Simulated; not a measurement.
Here is a calculation.

Contents of input.yaml:

```yaml
crystal:
  lattice:
    - [3.51405151, 0.0, 0.0]
    - [-1.75702575, 3.04325788, 0.0]
    - [0.0, 0.0, 5.66889441]
  atoms:
    - { symbol: Pd, position: [0.0, 0.0, 0.0], spin: 0.5 }
    - { symbol: S, position: [0.3333333333, 0.6666666667, 0.252] }
    - { symbol: S, position: [0.6666666667, 0.3333333333, 0.748] }
hamiltonian:
  xc: r2scan
  pseudopotentials: { kind: paw }
magnetization:
  spin_polarized: true
kpoints:
  mp_grid: { grid: [6, 6, 4] }
scf:
  occupations: { method: gaussian, width: 0.05 }
output:
  forces: true
  stress: true
  eigenvalues: true
  write_density: true
  write_potential: true
  elf: true
  volumetric_format: npy
```

Potentials or basis: built-in PAW.

Launch:

```bash
$ dft run input.yaml --threads 2 --pin off --max-ram 5632MiB --backend cpu --events-out ev --progress --plain --runs-dir out
```

Predict the net moment.

0.00 μB per cell.

Estimate the band gap on the k mesh.

0.36 eV, indirect (least direct gap 1.06 eV).

Predict the pressure.

-8.5 GPa.

Estimate the absolute moment.

0.00 μB per cell.

Stress tensor (GPa, compression positive):
```
 -6.65   0.00   0.00
  0.00  -6.65   0.00
  0.00   0.00 -12.23
```

Caveat: the magnetic or orbital state may not be the lowest; the PAW data sets come from PBE, with cores solved anew for the run's functional, which leaves a small shift of forces and pressure; forces of over 1 eV/Å show positions far from the minimum, so gaps and moduli don't describe the material at rest; the starting moments weren't kept. A k mesh can miss the band edges.

The r2SCAN single point behind this (3 atoms in its input) took 5.1 s of wall time on 2 threads of Intel Xeon 6975P-C (Granite Rapids), with a peak memory of 0.54 GiB. The host was shared with other jobs. The program was a development build.
